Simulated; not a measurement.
All cells: G0W0@PBE, full frequency by contour deformation, hard PAW set made for 700 eV, band sums completed; response cutoff 200 eV, empty bands to 110 eV before completion, primitive cells on a 4×4×4 mesh, no spin-orbit coupling. Band edges are those of the mesh. The build that completes the sums treats q → 0 its own way. The mesh is coarse, the sums aren't at the basis limit and many cells are compressed or hypothetical, so the values aren't those of the ambient crystals.

(1) Order these cells by the G0W0 correction to the gap between the Kohn-Sham band edges, largest first.
A.
```xyz
2
Lattice="0.0000 1.7467 1.7467 1.7467 0.0000 1.7467 1.7467 1.7467 0.0000" Properties=species:S:1:pos:R:3 pbc="T T T"
B     0.0000    0.0000    0.0000
N     0.8733    0.8733    0.8733
```
B.
```cif
data_structure
_symmetry_space_group_name_H-M 'P 1'
_symmetry_Int_Tables_number 1
_cell_length_a 2.8727
_cell_length_b 2.8727
_cell_length_c 2.8727
_cell_angle_alpha 60.000
_cell_angle_beta 60.000
_cell_angle_gamma 60.000
_cell_volume 16.76
loop_
_atom_site_label
_atom_site_type_symbol
_atom_site_fract_x
_atom_site_fract_y
_atom_site_fract_z
_atom_site_occupancy
Mg1 Mg 0.00000 0.00000 0.00000 1
O1 O 0.50000 0.50000 0.50000 1
```
C.
```yaml
crystal:
  lattice:
    - [1.45715, 0.84129, 4.56767]
    - [-1.45715, 0.84129, 4.56767]
    - [0.00000, -1.68257, 4.56767]
  atoms:
    - { symbol: Rh, position: [0.00000, 0.00000, 0.00000] }
    - { symbol: Li, position: [0.50000, 0.50000, 0.50000] }
    - { symbol: O, position: [0.25000, 0.25000, 0.25000] }
    - { symbol: O, position: [0.75000, 0.75000, 0.75000] }
```

Answers

(1) B (3.11 eV), A (2.04 eV), C (1.42 eV).

This ran on a trial build of the method. Model cells at fixed atoms, which needn't be the relaxed known crystals.
